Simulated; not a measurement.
# MgZn$_{3}$Se$_{3}$S (P3m1) at 2 levels of theory

One geometry, relaxed with PBE; plane waves with PAW potentials, scalar-relativistic. No spin polarisation. Gaps are the least over mesh and band path; pressure is positive in compression.

```yaml
crystal:
  lattice:
    - [4.04921, 0.00000, 0.00000]
    - [-2.02460, 3.50672, 0.00000]
    - [0.00000, 0.00000, 13.23592]
  atoms:
    - { symbol: Mg, position: [0.66667, 0.33333, 0.24052] }
    - { symbol: Zn, position: [0.66667, 0.33333, 0.75240] }
    - { symbol: Zn, position: [0.33333, 0.66667, 0.00427] }
    - { symbol: Zn, position: [0.33333, 0.66667, 0.50171] }
    - { symbol: Se, position: [0.33333, 0.66667, 0.68982] }
    - { symbol: Se, position: [0.66667, 0.33333, 0.94068] }
    - { symbol: Se, position: [0.66667, 0.33333, 0.43798] }
    - { symbol: S, position: [0.33333, 0.66667, 0.18262] }
```

| level | cutoff (eV) | k mesh | gap (eV) | pressure (GPa) |
| --- | --- | --- | --- | --- |
| PBE | 420 | 12×12×2 | 1.50 | 0.0 |

What comes out on the same cell with PBEsol?

| level | cutoff (eV) | k mesh | gap (eV) | pressure (GPa) |
| --- | --- | --- | --- | --- |
| PBEsol | 420 | 12×12×2 | 1.38 | -2.6 |

The cell was found from a proposed guess, not taken from experiment.

Wall time of the runs with 8 atoms in the input, where recorded: PBE cell relaxation (2 runs), 24 s to 2.6 min each; PBE single point, 5 min; PBEsol single point, 5.2 min. They ran on one thread of Intel Xeon at 2.7 GHz. The times give a sense of scale, and aren't a controlled comparison. The hosts were shared, and the program was a development build.
